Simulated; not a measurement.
Electrons against holes in RbLaS2, calculated with an electronic-structure code

Space group R-3m (No. 166), 4 atoms in the cell of the first input below: a = 8.129 Å, b = 8.129 Å, c = 8.129 Å, α = 30.44°, β = 30.44°, γ = 30.44°.

The volume is a measured one, shape and positions are a prototype's, taken without relaxation (pressure 0.8 GPa with this functional, without spin–orbit coupling). Functional: PBE.

Spin–orbit coupling is left out. Kohn–Sham gap between the band edges found on a fine mesh: 2.60 eV.

Levels at points 0.012 Å⁻¹ about the band edges give the masses:

```yaml
crystal:
  lattice:
    - [2.1336981175, 1.2318911826, 7.7461383812]
    - [-2.1336981175, 1.2318911826, 7.7461383812]
    - [0.0, -2.463782365, 7.7461383812]
  atoms:
    - { symbol: Rb, position: [0.5, 0.5, 0.5] }
    - { symbol: La, position: [0.0, 0.0, 0.0] }
    - { symbol: S, position: [0.2667, 0.2667, 0.2667] }
    - { symbol: S, position: [0.7333, 0.7333, 0.7333] }
basis:
  ecutwfc: 420
  ecutrho_ratio: 4
kpoints:
  mp_grid: { grid: [10, 10, 10] }
hamiltonian:
  xc: pbe
scf:
  occupations: { method: gaussian, width: 0.05 }
output:
  forces: true
  stress: true
  eigenvalues: true
  eigenstates:
    kpoints:
      - [0.0, 0.0, 0.0]
      - [0.004075063, -0.004075063, 0.0]
      - [-0.004075063, 0.004075063, 0.0]
      - [0.002352739, 0.002352739, -0.004705478]
      - [-0.002352739, -0.002352739, 0.004705478]
      - [0.014794035, 0.014794035, 0.014794035]
      - [-0.014794035, -0.014794035, -0.014794035]
      - [0.004545142, -0.001217867, -0.003327275]
      - [-0.004545142, 0.001217867, 0.003327275]
      - [0.013342467, 0.007579457, 0.010460962]
      - [-0.013342467, -0.007579457, -0.010460962]
      - [0.0121246, 0.0121246, 0.007133687]
      - [-0.0121246, -0.0121246, -0.007133687]
      - [0.012252433, 0.007546955, 0.005824631]
      - [-0.012252433, -0.007546955, -0.005824631]
      - [0.0, -0.5, -0.5]
      - [0.004075063, -0.504075063, -0.5]
      - [-0.004075063, -0.495924937, -0.5]
      - [0.002352739, -0.497647261, -0.504705478]
      - [-0.002352739, -0.502352739, -0.495294522]
      - [0.014794035, -0.485205965, -0.485205965]
      - [-0.014794035, -0.514794035, -0.514794035]
      - [0.004545142, -0.501217867, -0.503327275]
      - [-0.004545142, -0.498782133, -0.496672725]
      - [0.013342467, -0.492420543, -0.489539038]
      - [-0.013342467, -0.507579457, -0.510460962]
      - [0.0121246, -0.4878754, -0.492866313]
      - [-0.0121246, -0.5121246, -0.507133687]
      - [0.012252433, -0.492453045, -0.494175369]
      - [-0.012252433, -0.507546955, -0.505824631]
    de_dk: true
    e_range: [-1.900436549346, 1.900825637141]
```

```bash
dft run input.yaml --threads 4 --pin off --max-ram 9216MiB --backend cpu --events-out ev --progress --plain --runs-dir out
```

Time: 11 s on 4 threads of Intel(R) Xeon(R) Processor @ 2.70GHz, with other jobs on the host, peak memory 0.62 GiB.

Edges at k = (0.000, 0.000, 0.000) and (0.000, -0.500, -0.500); masses in electron masses along fixed Cartesian directions (which need not be the axes of a valley), negative for hole-like bands, for at most the three nearest levels of the same spin at these k-points, within 0.3 eV:

```
      edge  band  from the edge (meV)  degeneracy       x       y       z     111
   valence     1                    0           2  -1.572  -1.573  -2.902  -2.373
   valence     2                    0           2  -0.361  -0.361  -2.902  -0.482
conduction     1                    0           1   0.833   0.579   0.713   1.645
```

These curvatures agree with the slopes at the same points. They hold at the edge alone, and further out the bands need not be parabolic. Degenerate bands can be warped: each is named by its order in energy along a direction and has no mass tensor of its own.

Masses are left out for further valence bands: a band curves the other way along some direction. Levels left out at the same k lie 240 meV under the valence edge.

The states of the whole zone with their velocity products:

```yaml
crystal:
  lattice:
    - [2.1336981175, 1.2318911826, 7.7461383812]
    - [-2.1336981175, 1.2318911826, 7.7461383812]
    - [0.0, -2.463782365, 7.7461383812]
  atoms:
    - { symbol: Rb, position: [0.5, 0.5, 0.5] }
    - { symbol: La, position: [0.0, 0.0, 0.0] }
    - { symbol: S, position: [0.2667, 0.2667, 0.2667] }
    - { symbol: S, position: [0.7333, 0.7333, 0.7333] }
basis:
  ecutwfc: 420
  ecutrho_ratio: 4
kpoints:
  mp_grid: { grid: [10, 10, 10] }
hamiltonian:
  xc: pbe
scf:
  occupations: { method: gaussian, width: 0.05 }
output:
  forces: true
  stress: true
  eigenvalues: true
  states_by_energy: { minimum_broadening: 0.05 }
```

```bash
dft run input.yaml --threads 4 --pin off --max-ram 9216MiB --backend cpu --events-out ev --progress --plain --runs-dir out
```

Time: 11 min on 4 threads of Intel(R) Xeon(R) Processor @ 2.70GHz, with other jobs on the host, peak memory 1.8 GiB.

From that table, at a constant relaxation time τ with Fermi–Dirac weights and rigid bands:

| T (K) | doping (cm⁻³) | μ − E_F (eV) | σ_xx/τ (10²⁰/Ω m s) | S_xx (μV/K) | Lorenz (10⁻⁸ V²/K²) | ħω_p,xx (eV) |
| --- | --- | --- | --- | --- | --- | --- |
| 600 | n 1e19 | 1.156 | 0.00366 | -456 | 1.79 | 0.134 |
| 600 | p 1e19 | -1.084 | 0.00158 | 599 | 1.84 | 0.088 |
| 600 | n 1e20 | 1.284 | 0.0362 | -263 | 1.83 | 0.421 |
| 600 | p 1e20 | -1.204 | 0.0155 | 403 | 1.83 | 0.276 |
| 600 | n 1e21 | 1.480 | 0.324 | -100 | 2.03 | 1.258 |
| 600 | p 1e21 | -1.334 | 0.14 | 223 | 1.78 | 0.827 |
| 900 | n 1e19 | 1.030 | 0.00336 | -510 | 1.63 | 0.128 |
| 900 | p 1e19 | -0.904 | 0.00123 | 662 | 1.42 | 0.078 |
| 900 | n 1e20 | 1.216 | 0.0332 | -314 | 1.64 | 0.403 |
| 900 | p 1e20 | -1.083 | 0.0123 | 464 | 1.41 | 0.245 |
| 900 | p 1e21 | -1.269 | 0.117 | 272 | 1.40 | 0.755 |

**Question.** Which of the dopings listed at 600 K has the largest power factor S²σ/τ along x?

**Answer.** n 1e19: 0.76, p 1e19: 0.57, n 1e20: 2.5, p 1e20: 2.5, n 1e21: 3.2, p 1e21: 6.9 (10¹¹ W/m K² s), so p 1e21 cm⁻³, if τ is the same for all. Along z the largest is 2.5, for n 1e21 cm⁻³, as the crystal conducts unlike along its axes.

Caveats: crystals with gaps this wide can seldom be doped to such densities with both signs of carrier, so the rows show what the bands would give; melting, decomposition and changes of phase at these temperatures weren't checked; no scattering is computed, and the gap isn't corrected; no spin-orbit coupling, which matters for these elements.

Holes overtake electrons along x only at the heaviest doping: electrons lead at 1e19 cm⁻³, the two tie at 1e20, and holes lead at 1e21. Electrons conduct better at every listed density, but by then their Seebeck coefficient has fallen to -100 μV/K, against 223 for holes. The likely reason is the larger density of states at the valence edge, where a heavy and a light band meet and further levels lie close below, so the same carrier density leaves the holes less degenerate.

The reversal along z fits the layered bonding. The valence edge should be mainly S 3p, and its doublet at the zone centre points to in-plane p orbitals, which overlap poorly across the Rb layers; both hole bands are accordingly heavy along z. The conduction edge, probably La 5d, shows no such penalty in its z mass. Since the power factor along x still rises at the last doping step for both carriers, these rows don't locate an optimum doping.
